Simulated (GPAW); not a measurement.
The system is CuO.

```xyz
2
Lattice="2.5526 0.0000 0.0000 0.0000 2.5526 0.0000 0.0000 0.0000 2.5526" Properties=species:S:1:pos:R:3 pbc="T T T"
Cu    0.0000    0.0000    0.0000
O     1.2763    1.2763    1.2763
```

Measurements of this composition are mostly on another form, of space group No. 15.

```yaml
Program: GPAW 26.7.0
Task: single point
Functional: PBE
Potentials_or_basis: GPAW PAW data sets (gpaw-data 1.2.1)
Cutoff: 800 eV
Basis: pw
k_mesh: 10 × 10 × 10
Occupations: fermi-dirac, width 0.05 eV
Spin: no spin polarisation
```

On this cell: pressure 22.3 GPa; largest force zero by symmetry; band gap on the k mesh none (metal or under the smearing width).

The same run follows on a disturbed copy (atoms moved at random, drawn with an rms of 0.05 Å):

```
Cu O
1.0
     2.55255    0.00000    0.00000
     0.00000    2.55255    0.00000
     0.00000    0.00000    2.55255
Cu O
1 1
Direct
  0.01289 0.00275 0.99633
  0.48376 0.50227 0.50036
```

What changes?

The energy (extrapolated to zero smearing) moves by +4.2 meV/atom; pressure 22.9 GPa; largest force 0.210 eV/Å; band gap on the k mesh none (metal or under the smearing width).

Forces on the atoms (eV/Å):
```
Cu  -0.208 -0.004  0.031
O    0.208  0.004 -0.031
```

Stress tensor (GPa, compression positive):
```
22.74  0.01 -0.05
 0.01 23.00  0.00
-0.05  0.00 22.99
```

Caveats: with this Cu data set, volumes or pressures lay over 1.5 % or 2 GPa off other programs in two to four cells of ten; an odd number of electrons without spin polarisation forces a metal; a magnetic or distorted state may lie lower; the run has no spin polarisation; semilocal functionals often make such compounds metallic where correlation or magnetic order opens a gap, which also shifts bond lengths; so large a pressure means that the cell lies far from this level's equilibrium, or that cutoff or potentials fall short (some runs).

Timing: of two timed runs behind this (PBE single point; inputs of 2 atoms), the shorter needed 23 s of wall time and the longer 3.1 min, on one thread of Arm Neoverse V1. The hosts were shared with other jobs.
